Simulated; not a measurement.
Method: DFT PBE, scalar-relativistic, plane waves, PAW. Settings: cutoff 420 eV, Γ-centred meshes spaced at most about 0.3 Å⁻¹, and about 0.25 Å⁻¹ or finer for metals (2π included), Gaussian smearing. No spin polarisation.

All energies are static (0 K, no zero-point motion).

Question: Order these relaxed structures of ZnCd2S3 by energy, lowest first, with the energy over the lowest of them.
A.

```cif
data_structure
_symmetry_space_group_name_H-M 'P6_3mc'
_symmetry_Int_Tables_number 186
_cell_length_a 4.0671
_cell_length_b 4.0671
_cell_length_c 20.1225
_cell_angle_alpha 90.000
_cell_angle_beta 90.000
_cell_angle_gamma 120.000
_cell_volume 288.26
loop_
_atom_site_label
_atom_site_type_symbol
_atom_site_symmetry_multiplicity
_atom_site_Wyckoff_symbol
_atom_site_fract_x
_atom_site_fract_y
_atom_site_fract_z
_atom_site_occupancy
Zn1 Zn 2 b 0.33333 0.66667 0.00153 1
Cd1 Cd 2 b 0.33333 0.66667 0.33993 1
Cd2 Cd 2 b 0.33333 0.66667 0.66551 1
S1 S 2 b 0.33333 0.66667 0.11852 1
S2 S 2 b 0.33333 0.66667 0.46721 1
S3 S 2 b 0.33333 0.66667 0.79230 1
```

B.

```cif
data_structure
_symmetry_space_group_name_H-M 'P4mm'
_symmetry_Int_Tables_number 99
_cell_length_a 4.8546
_cell_length_b 4.8546
_cell_length_c 6.4583
_cell_angle_alpha 90.000
_cell_angle_beta 90.000
_cell_angle_gamma 90.000
_cell_volume 152.20
loop_
_atom_site_label
_atom_site_type_symbol
_atom_site_symmetry_multiplicity
_atom_site_Wyckoff_symbol
_atom_site_fract_x
_atom_site_fract_y
_atom_site_fract_z
_atom_site_occupancy
Zn1 Zn 1 a 0.00000 0.00000 0.87157 1
Cd1 Cd 2 c 0.00000 0.50000 0.31963 1
S1 S 2 c 0.00000 0.50000 0.94538 1
S2 S 1 a 0.00000 0.00000 0.49313 1
```

Answer: A (0 meV/atom), B (545 meV/atom). Forms: A P6_3mc; B P4mm. Counting S atoms around Cd and Zn (those within 1.25 times the shortest such distance or 1.15 times the sum of covalent radii, 1.27 where that leaves under three; a plus sign parts nearer from farther groups): A has Zn 4, Cd 4; B has Zn 5, Cd 1+2. Both come from invented guesses. The lowest form computed isn't among them: it has Zn and Cd ordered on wurtzite sites, space group Cmc2_1 (No. 36), 23.9 Å³/atom and lies 24 meV/atom below the best shown.

Cells relaxed within their symmetry can be saddle points. Some candidate types were left out of the draw beforehand, so a known form may be missing.
